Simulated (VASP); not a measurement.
# TiO₂: transport in the constant relaxation-time approximation, 8 variants

TiO₂, P4_2/mnm (no. 136), 6 atoms in the cell.

| Functional | Variation | Dense mesh (KPOINTS_ELPH) | Electron mobility at 300 K (cm^2/(V s)) | Hole mobility at 300 K (cm^2/(V s)) | Electrons less holes for that mobility (10^18 cm^-3) | Holes less electrons for that mobility (10^18 cm^-3) | Seebeck coefficient under electron doping at 300 K (uV/K) |
|---|---|---|---|---|---|---|---|
| PBE | as recommended | 18 × 18 × 27 | 19 | 10 | 5.00 | 5.00 | -570 |
| PBEsol | as recommended | 18 × 18 × 27 | 20 | 11 | 5.00 | 5.00 | -567 |
| LDA | as recommended | 18 × 18 × 27 | 19 | 11 | 5.00 | 5.00 | -569 |
| r2SCAN | as recommended | 18 × 18 × 27 | 18 | 11 | 5.00 | 5.00 | -554 |
| PBE | range of temperatures, another relaxation time | 18 × 18 × 27 | 187 | 104 | 5.00 | 5.00 | -570 |
| PBE | linear energy grid | 18 × 18 × 27 | 19 | 10 | 5.00 | 5.00 | -570 |
| PBE | band velocities written | 6 × 6 × 9 | 18 | 18 | 5.00 | 5.00 | -551 |
| PBE | carriers typed another way | 18 × 18 × 27 | 19 | 10 | 1.00 | 1.00 | -708 |

Limits: Conductivity, mobility and heat conductivity scale with the typed relaxation time, here the same at all temperatures, so the change of scattering with temperature is missing; convergence in the dense mesh isn't shown: a finer one can change the values by tens of percent, and electrons in a sharp valley severalfold.

## Input of the first row

INCAR:
```
PREC = Accurate
ENCUT = 520
EDIFF = 1E-8
LREAL = F
LASPH = T
LWAVE = F
LCHARG = F
ALGO = Normal
NELM = 100
ISMEAR = 0
SIGMA = 0.01
EFERMI = MIDGAP
GGA = PE
ELPH_MODE = TRANSPORT
ELPH_SCATTERING_APPROX = CRTA
TRANSPORT_RELAXATION_TIME = 1E-14
ELPH_ISMEAR = -24
ELPH_SELFEN_TEMPS = 200 300 400 600 800
ELPH_SELFEN_CARRIER_DEN = -5e19 -5e18 5e18 5e19
TRANSPORT_NEDOS = 2001
ELPH_FERMI_NEDOS = 2001
KPAR = 4
```

KPOINTS:
```
k-points
0
Gamma
  4 4 7
```

KPOINTS_ELPH:
```
Automatic mesh
0
Gamma
  18 18 27
  0 0 0
```

POSCAR:
```
TiO2
1.0
    4.5998373239      0.0000000000      0.0000000000
    0.0000000000      4.5998373239      0.0000000000
    0.0000000000      0.0000000000      2.9592135600
Ti O
2 4
Direct
    0.0000000000      0.0000000000      0.5000000000
    0.5000000000      0.5000000000      0.0000000000
    0.3043213200      0.3043213200      0.5000000000
    0.1956786800      0.8043213200      0.0000000000
    0.8043213200      0.1956786800      0.0000000000
    0.6956786800      0.6956786800      0.5000000000
```

Commands:
```
cat potpaw_PBE.64/Ti_sv/POTCAR potpaw_PBE.64/O/POTCAR > POTCAR
mpirun -np 4 vasp_std > vasp.out
```

Changes of the last row against the first:
```
- ELPH_SELFEN_CARRIER_DEN = -5e19 -5e18 5e18 5e19
+ ELPH_SELFEN_CARRIER_DEN_RANGE = -1e21 -1e17 5 1e17 1e21 5
```

VASP 6.6.1 took 206 s on 4 cores (AMD EPYC 9R45 (Zen 5)), a shared host.
